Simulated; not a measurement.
**YbIn5Rh: input and output**

Input file of the program:

```yaml
crystal:
  lattice:
    - [4.489995, 0.014184, -0.053637]
    - [0.014184, 4.375657, 0.008077]
    - [-0.086866, 0.013081, 7.320594]
  atoms:
    - { symbol: In, position: [0.51579, 0.583247, 0.962546] }
    - { symbol: Yb, position: [0.005561, 0.977356, 0.999418] }
    - { symbol: Rh, position: [0.933207, 0.984239, 0.483996] }
    - { symbol: In, position: [0.488461, 0.945781, 0.334784] }
    - { symbol: In, position: [0.995019, 0.455985, 0.363114] }
    - { symbol: In, position: [0.452099, 0.968539, 0.726981] }
    - { symbol: In, position: [0.974321, 0.488107, 0.694608] }
kpoints:
  mp_grid: { grid: [4, 4, 3], shift: [0.0, 0.0, 0.5] }
magnetization:
  spin_polarized: false
scf:
  occupations: { method: fermi_dirac }
  lower_state_search: "off"
  max_iter: 200
hamiltonian:
  pseudopotentials: { kind: paw }
  xc: pbe
  hubbard:
    projectors: all-electron-ortho-atomic
    sites:
      - { species: Rh, l: d, u_eff: 1.97 }
      - { species: Yb, l: f, u_eff: 3.05 }
basis:
  ecutwfc: 420
  fft_grid_basis: typed
output:
  forces: true
  stress: true
  eigenvalues: true
  bader: true
  populations: true
  elf: true
  write_potential: true
  volumetric_format: npy
  dos:
    e_range: [-12, 8]
    de: 0.05
    projected: { site_lists: { In: [In], Rh: [Rh], Yb: [Yb] } }
checkpoint:
  read: saved_state
```

The saved state is an earlier solution for the same cell, perhaps on another mesh. 

Parts of the output:

```
In: projections on atomic orbitals take those of the free atom [Kr] 4d10 5s2 5p1, of charge +0.00 (hamiltonian.pseudopotentials.projection_atoms); the dataset's partial waves leave at most 3.8e-6 of an orbital's norm unspanned inside its sphere
Yb: projections on atomic orbitals take those of the free atom [Kr 4d10] 4f14 5s2 5p6 5d0 6s2, of charge +0.00 (hamiltonian.pseudopotentials.projection_atoms); the dataset's partial waves leave at most 1.5e-4 of an orbital's norm unspanned inside its sphere
Rh: projections on atomic orbitals take those of the free atom [Ar 3d10] 4s2 4p6 4d8 5s1, of charge +0.00 (hamiltonian.pseudopotentials.projection_atoms); the dataset's partial waves leave at most 8.9e-6 of an orbital's norm unspanned inside its sphere
Pseudopotentials: kind: paw
Pseudopotential: In, paw, valence charge 13, recommended cutoff 420 eV (normal), In.paw
Pseudopotential: Yb, paw, valence charge 24, recommended cutoff 420 eV (normal), Yb.paw
Pseudopotential: Rh, paw, valence charge 17, recommended cutoff 420 eV (normal), Rh.paw
Functional definition: PBE
  exchange = pbe_x(kappa = kappa, mu = beta*pi^2/3)
  correlation = pbe_c(beta = beta)
Crystal: 7 atoms, lattice volume = 143.803 Å³
Basis set: ecut = 420 eV, 2839 PW (Γ), exchange–correlation on 64×60×100 points (8 copies of the dense FFT grid, shifted against one another)
Bands: 64, of which v1, the nominal top of the filled ones, is band 53 counted from 1 (52 counted from 0)
Symmetry: 1 space group operations
Space group: P1 (ITA 1), of the structure as read, at distance tolerance 5.2e-5 Å
k-points: 26 of 48 (time reversal used)
Initial density: read from a saved state, or passed on in memory by an earlier SCF of this step, an earlier step, the calling program or the single point that the run made first
Functional: x = pbe(κ = 0.804, μ = 0.2195), c = pbe(β = 0.0667)
SCF iter   1: F=—  Δρ=3.86e-3  dr2=5.48e-3
SCF iter   2: F=—  Δρ=3.71e-3  dr2=1.42e-2  recentre
SCF iter   3: F=—  Δρ=2.28e-3  dr2=1.08e-3
SCF iter   4: F=—  Δρ=5.55e-4  dr2=7.87e-5
SCF iter   5: F=—  Δρ=1.24e-4  dr2=2.51e-5
SCF iter   6: F=—  Δρ=2.32e-5  dr2=1.35e-6
SCF iter   7: F=—  Δρ=3.04e-5  dr2=1.31e-6
SCF iter   8: F=—  Δρ=1.11e-5  dr2=2.06e-7
SCF iter   9: F=-48183.0610 eV  Δρ=2.40e-6  dr2=2.03e-8
Free energy (F): -48183.0610 eV
Harris-Foulkes:  -48183.0610 eV  (|F-HF|=8.79e-9)
Internal energy: -48182.9628 eV  (E = F + TS)
E sigma→0 (E₀):  -48183.0119 eV
Entropy (-TS):   -0.0982 eV (-14.026 meV/atom)
Fermi energy:    14.8142 eV
--- Per-component energies (eV) ---
  E_band       = 17.3322
  E_kinetic    = 2180.5382
  E_local      = -13492.2246  (includes V_loc(G=0)·N_el)
  E_nonlocal   = 2744.0518
  E_hartree    = 5641.6175
  E_xc         = -1478.4772
  E_vxc        = -1000.8277  (∫ρ·V_xc dr)
  E_hubbard    = 1.3372  (on-site DFT+U / exact-exchange correction)
  E_vhub       = -27.0055  (the Hubbard potential's part of the band-sum identity)
  E_paw        = -31714.9215  (= ΣΔE_a)
  E_vpaw       = -1670.4312  (= ΣTr[D̂ρ^β])
  E_aug_tail   = 0.0010  (compensation charges beyond the density's cutoff)
  E_ewald      = -12064.8852
  E_smearing   = -0.0982  (= −TS)
--- Forces (eV/Å), atoms counted from 1 ---
  atom   1  In    -0.0011    -4.6462     3.6203
  atom   2  Yb    -0.5442     1.7729     1.4147
  atom   3  Rh     3.8995    -2.9126     5.1641
  atom   4  In    -4.5029    -0.1895    -3.5696
  atom   5  In     0.9872     3.1453    -7.1927
  atom   6  In     0.2981     3.2909    -3.3618
  atom   7  In    -0.1366    -0.4608     3.9250
--- Stress (GPa, compression-positive) ---
       22.8938       1.4802       3.7374
        1.4802      31.7403      -6.9703
        3.7374      -6.9703      29.9947
  P = ⅓ Tr σ = 28.2096 GPa (282.096 kbar)
--- Löwdin populations: 7 sites ---
  site symbol       q [e]
     0     In     12.8893
     1     Yb     24.4216
     2     Rh     17.0485
     3     In     12.8519
     4     In     12.8697
     5     In     12.8589
     6     In     12.8850
  spilling = 0.0017 (of n_electrons = 106.0000)
--- Bader charges: 7 sites ---
  site symbol  charge [e]  shift [e]
     0     In     -0.4831     0.0000
     1     Yb      1.0779     0.0000
     2     Rh     -1.0743     0.0024
     3     In      0.2038     0.0017
     4     In      0.2147     0.0012
     5     In      0.0179     0.0000
     6     In      0.0432     0.0005
```

Absolute energies hang on the potentials; compare differences alone.

Origin: a strained cell with displaced atoms, so it need not be a known compound. Caveats: no spin polarisation, so a magnetic state may lie lower; the k mesh is coarse if the cell is a metal; atoms or cell far from equilibrium.

Run time: the run behind this (7 atoms in its input) took 3 min of wall time on one thread (processor not recorded). The program was a development build.
